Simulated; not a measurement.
## Structures of Sb2P3: which is lowest?

Plane-wave DFT with scalar-relativistic PAW potentials, cutoff 420 eV, Γ-centred meshes chosen by cell and gap, Gaussian smearing with energies taken to zero width. Every cell was relaxed (cell and atoms) in a run of its own, within the symmetry of its start. Functional: PBE.

Relaxed structures (starts from databases or built by putting these elements on another compound's sites):
A. P-3m1, 5 atoms in the computed cell, a = 3.846 Å, c = 8.483 Å; sites (symmetry × multiplicity) Sb 3m. × 2, P -3m. × 1 + 3m. × 2; start: built
B. R-3m, 5 atoms in the computed cell, a = 3.894 Å, c = 23.622 Å; sites (symmetry × multiplicity) Sb 3m × 6, P -3m × 3 + 3m × 6; start: built
C. Pn-3m, 10 atoms in the computed cell, a = 6.379 Å; sites (symmetry × multiplicity) Sb .-3m × 4, P -42.m × 6; start: built

Task: Rank them by energy. Could pressure change the order?

Result:
```tsv
structure	group	E − E(lowest) (meV/atom)	V (Å³/atom)	gap on mesh (eV)
B	R-3m	0.0	20.68	0.00
A	P-3m1	109	21.73	0.00
C	Pn-3m	435	25.96	0.00
```

B is lowest, 109 meV/atom under A. The lowest is also the densest of these, so pressure wouldn't bring one of the others in at first order. Other structures may lie lower than all of these, and vibrations aren't counted.

Spin-orbit coupling is left out, which matters for the bands of heavy elements.

Run times: 3 timed runs behind this (PBE cell relaxation; inputs of 5 to 10 atoms) needed 83 s to 4 min of wall time each, on one thread of Intel Xeon at 2.8 GHz (Skylake/Cascade Lake). Launch command: `dft run input.yaml --threads 1 --pin off --max-ram 2560MiB --backend cpu --events-out ev --progress --plain --runs-dir out`. The hosts were shared, and the program was a development build.
